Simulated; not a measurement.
# TaS2: the cost of one run

Computed with an electronic-structure code (DFT PBE+D3(BJ), scalar-relativistic, plane waves, PAW, unless a step's input says otherwise).

20 further runs of the same task are left out: 20 set aside as unsound or not needed.

### Step 1. The structure to begin with

It takes space group P-3m1 (No. 164, trigonal). The conventional cell has a = 3.210 Å, b = 3.210 Å, c = 32.000 Å, α = 90.00°, β = 90.00°, γ = 120.00°. Ta (site symmetry -3m) has 6 S at 2.34 Å as nearest neighbours. Around S (site symmetry 3m) lie 3 Ta at 2.34 Å.

Coordinates:

```
CELL_PARAMETERS angstrom
3.21000 0.00000 0.00000
-1.60500 2.77994 0.00000
0.00000 0.00000 32.00000
ATOMIC_POSITIONS crystal
Ta 0.00000 0.00000 0.50000
S 0.33333 0.66667 0.54444
S 0.66667 0.33333 0.45556
```

This is the geometry of the first run shown, built on a cell relaxed beforehand with the same method.

### Step 2. Plan of the line

Atoms count from 1 in the order of the input.

The lattice constant and the thickness of a sheet are varied, nothing relaxed.

The axes are (1) lattice constant a of the sheet (both vectors scaled alike): 7 values from 3.143 to 3.544 Å; (2) thickness: height of S2 above S3, all heights scaled alike: 7 values from 2.844 to 3.325 Å.

Nothing else is relaxed. Points are written as (first, second).

### Step 3. The run at (3.210 Å, 2.844 Å)

Along c the cell is not periodic, so the sheet has no images above or below.

input.yaml reads:

```yaml
crystal:
  lattice:
    - [3.21, 0.0, 0.0]
    - [-1.605, 2.7799415462, 0.0]
    - [0.0, 0.0, 32.0]
  atoms:
    - { symbol: Ta, position: [0.0, 0.0, 0.5] }
    - { symbol: S, position: [0.3333333333, 0.6666666667, 0.5444375] }
    - { symbol: S, position: [0.6666666667, 0.3333333333, 0.4555625] }
  periodic: [true, true, false]
basis:
  ecutwfc: 420
kpoints:
  mp_grid: { grid: [15, 15, 1] }
hamiltonian:
  xc: pbe
  dispersion: d3bj
scf:
  occupations: { method: gaussian, width: 0.1 }
output:
  forces: true
  stress: true
  eigenvalues: true
```

Launch:

```bash
> dft run input.yaml --threads 1 --pin off --max-ram 3072MiB --backend cpu --events-out ev --progress --plain --runs-dir out
```

**Question.** How long does this run take on 1 thread of AMD EPYC 9R45 (Zen 5), shared host, and how much memory does it need?

About 3.6 s, with a peak of 0.56 GiB.
